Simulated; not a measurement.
## Si started on an Al site next to H started in the widest void in wurtzite AlN, 97 atoms, charge +1

All numbers come from an electronic-structure code (PAW, plane waves, no spin–orbit coupling) at the single k point (¼, ¼, ¼) without its symmetry partners. The atoms were relaxed with PBEsol in a fixed cell; other functionals are single points on those atoms unless said otherwise. The valence top and gap of the host come from its small cell on a dense mesh, with the band extrema sought between the mesh points, lined up by the mean potential, PBEsol gap 4.09 eV, HSE06 gap 5.54 eV. The charge correction uses an assumed dielectric constant of 8.5.

Cell: a = 9.341 Å, b = 10.787 Å, c = 9.967 Å, α = 90.00°, β = 90.00°, γ = 90.00°.

Nearest atoms after relaxation, from the placed atom (for vacancies from the middle of the vacant sites): N at 1.78 Å, N at 1.78 Å, N at 1.78 Å, N at 1.79 Å, H at 2.55 Å, Al at 3.05 Å, Al at 3.06 Å, Al at 3.06 Å.

Chemical potentials μ are those of reference phases of the elements at zero temperature by the same functional (the usual solids, diamond for C, grey Sn, and the molecules H2, N2, O2, F2, Cl2, Br2 and S8).

```
functional  E(defect) − E(host) − Σ nμ + q·E_VBM (eV)  monopole (eV)  alignment (eV)  formation energy at E_F = VBM (eV)  moment (μB)              wall time, shared host
    PBEsol                                       0.95           0.24            0.03                                1.22          1.0  6.5 s on NVIDIA GB200 (relaxation)
     HSE06                                       0.73           0.24            0.04                                1.01          1.0                27 s on NVIDIA GB200
```

HSE06 one-electron levels near the gap (the ten most localised at most), from the host's valence top, not corrected for the charge's images:

```csv
level (eV),spin,filling,atoms sharing it,element of the atom with most weight
-0.30,up,1.00,52.8,spread
-0.29,down,1.00,53.8,spread
-0.20,up,1.00,48.0,spread
-0.19,down,1.00,49.8,spread
0.54,up,1.00,7.5,H
3.17,down,0.00,4.5,H
```

All elements are taken at their own reference at once; growth conditions shift these energies, within the limits that competing phases set.

One k point and a cell of this size can leave errors of several tenths of an eV in such numbers.
